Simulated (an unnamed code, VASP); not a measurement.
**W: VASP beside the unnamed code**

```
W
1.0
     2.75298    0.00000    0.00000
    -1.37649    2.38415    0.00000
     0.00000    0.00000   10.18489
W
4
Direct
  0.33333 0.66667 0.38060
  0.66667 0.33333 0.88060
  0.66667 0.33333 0.61940
  0.33333 0.66667 0.11940
```

Alike in both runs: task relaxation of cell and atoms; functional r2SCAN; k mesh 9 × 9 × 2; occupations gaussian, width 0.1 eV; no spin polarisation.

```csv
,VASP,unnamed code
version,VASP 6.6.1,unnamed code
potentials or method,"VASP PAW PBE potentials, release 64 (W_sv)","scalar-relativistic, plane waves, PAW"
plane-wave cutoff (eV),600,500
valence electrons in the cell,56,56
```

|  | VASP | unnamed code | unnamed code less VASP |
| --- | --- | --- | --- |
| gap on the k mesh at the Fermi level, each at its own relaxed structure (eV) | none | none | - |
| relaxed volume (Å³/atom) | 16.87 | 16.79 | -0.075 |
| relaxed cell length with the largest relative difference (Å) | 10.303 | 10.273 | -0.0295 |
| energy change over the relaxation (meV/atom) | -3 | -2 | +1.0 |

A gap of «none» marks a metal or a gap that the smearing closes.

Caveats: the PAW data sets were made with another functional, which shifts forces and pressure a little (VASP). The runs have no spin-orbit coupling, so splittings on W are missing.
